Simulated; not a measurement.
CrB-type YGe

Computed with an electronic-structure code (plane waves, PAW, 420 eV cutoff): PBE, scalar-relativistic, no spin polarisation, 10×10×8 k-mesh, Gaussian smearing of 0.05 eV. The datasets are the program's generated set soft_2.

```yaml
crystal:
  lattice:
    - [2.14108, -5.38110, 0.00000]
    - [2.14108, 5.38110, 0.00000]
    - [0.00000, 0.00000, 3.97760]
  atoms:
    - { symbol: Y, position: [0.86158, 0.13842, 0.25000] }
    - { symbol: Y, position: [0.13842, 0.86158, 0.75000] }
    - { symbol: Ge, position: [0.58525, 0.41475, 0.25000] }
    - { symbol: Ge, position: [0.41475, 0.58525, 0.75000] }
```

The structure was built from a prototype; whether the compound forms in it isn't claimed.

Cell and atoms are those of this level's equilibrium.

The cell has space group Cmcm (read at 0.01 Å). In it the stress is 0.01, 0.00, 0.00, 0.00, 0.00, 0.00 GPa and the largest force component 0.001 eV/Å. Each change below starts from this cell, without further relaxation. Stress is in GPa, positive in compression, in the order xx, yy, zz, yz, xz, xy; energies are counted from the cell above and are free energies with the smearing's entropy, which match forces and stress in a metal.

What happens when atom 2 (Y) is moved by 0.05 Å along y?

The energy changes by 7.7 meV per cell, and the force on it along the shift is -0.307 eV/Å (−F/u = 6.14 eV/Å²). Stress: 0.21, 0.03, 0.15, 0.00, 0.00, 0.00.
| atom | Fx (eV/Å) | Fy | Fz |
| --- | --- | --- | --- |
| Y1 | 0.000 | 0.124 | 0.000 |
| Y2 | 0.000 | -0.307 | 0.000 |
| Ge3 | 0.000 | 0.022 | 0.000 |
| Ge4 | 0.000 | 0.161 | 0.000 |
In a harmonic crystal the energy would rise by −½F·u = ½ × 6.14 × 0.05² eV = 7.7 meV, which matches.

What happens when atom 1 (Y) is moved by 0.05 Å along x?

The energy changes by 9.4 meV per cell, and the force on it along the shift is -0.375 eV/Å (−F/u = 7.51 eV/Å²). Stress: 0.07, 0.02, 0.06, 0.00, 0.00, -0.20.
| atom | Fx (eV/Å) | Fy | Fz |
| --- | --- | --- | --- |
| Y1 | -0.375 | 0.004 | 0.000 |
| Y2 | 0.077 | 0.005 | 0.000 |
| Ge3 | 0.045 | -0.006 | 0.000 |
| Ge4 | 0.254 | -0.003 | 0.000 |
In a harmonic crystal the energy would rise by −½F·u = ½ × 7.51 × 0.05² eV = 9.4 meV, which matches.

What stress follows from an engineering strain of 3 % in xz, atoms carried along?

0.22, 0.04, 0.16, 0.00, -2.70, 0.00 GPa; the energy changes by 23.2 meV per cell.
The change of the stress over the strain gives a clamped-atom stiffness of about 90 GPa for this component.
In a harmonic crystal the energy would rise by V(½Cε² − σ₀ε), with σ₀ the stress of the unstrained cell, = 23.2 meV, which matches.

A single strain component, atoms carried along, gave the stress 0.03, 0.00, 0.02, 0.00, -0.90, 0.00. Which component, and about how large?

An engineering strain of 1 % in xz; the energy changes by 2.6 meV per cell.

All atoms and the cell are disturbed at random:
```xyz
4
Lattice="2.0988 -5.3277 -0.0130 2.1678 5.3552 0.0282 0.0141 0.0152 3.9538" Properties=species:S:1:pos:R:3 pbc="T T T"
Y     2.0408   -3.7208    0.9742
Y     2.4401    3.7119    3.0333
Ge    1.9271   -0.9353    0.8249
Ge    2.1535    1.0296    3.1056
```
Give the energy change, the stress and the forces.

1261.9 meV per cell; stress 4.80, 7.35, 8.80, 0.96, 3.70, 1.20 GPa.
| atom | Fx (eV/Å) | Fy | Fz |
| --- | --- | --- | --- |
| Y1 | 1.115 | -1.529 | 0.575 |
| Y2 | -3.280 | 1.423 | -1.481 |
| Ge3 | 2.631 | 1.305 | 1.652 |
| Ge4 | -0.467 | -1.198 | -0.746 |

All atoms and the cell are disturbed at random:
```xyz
4
Lattice="2.0926 -5.3623 0.0230 2.1355 5.3794 0.0181 0.0382 -0.0018 3.9954" Properties=species:S:1:pos:R:3 pbc="T T T"
Y     2.1110   -3.8516    1.0148
Y     2.1255    3.8944    3.0486
Ge    2.1390   -0.9296    1.0198
Ge    2.1571    0.9174    2.9897
```
Give the energy change, the stress and the forces.

40.0 meV per cell; stress 1.84, 0.83, 0.45, 0.28, -1.91, -0.59 GPa.
```
atom  Fx (eV/Å)      Fy      Fz
  Y1     -0.018  -0.222  -0.003
  Y2      0.425  -0.018  -0.291
 Ge3     -0.323   0.226   0.132
 Ge4     -0.084   0.014   0.162
```

Run times: 7 timed runs behind this (PBE single point; inputs of 4 atoms) took 14 to 62 s of wall time each (median 27 s), on 2 threads of Arm Neoverse V2. Launch command: `dft run input.yaml --threads 2 --pin off --max-ram 2662MiB --backend cpu --events-out ev --progress --plain --runs-dir out`. The hosts were shared, so the times are rough. The program was a development build.
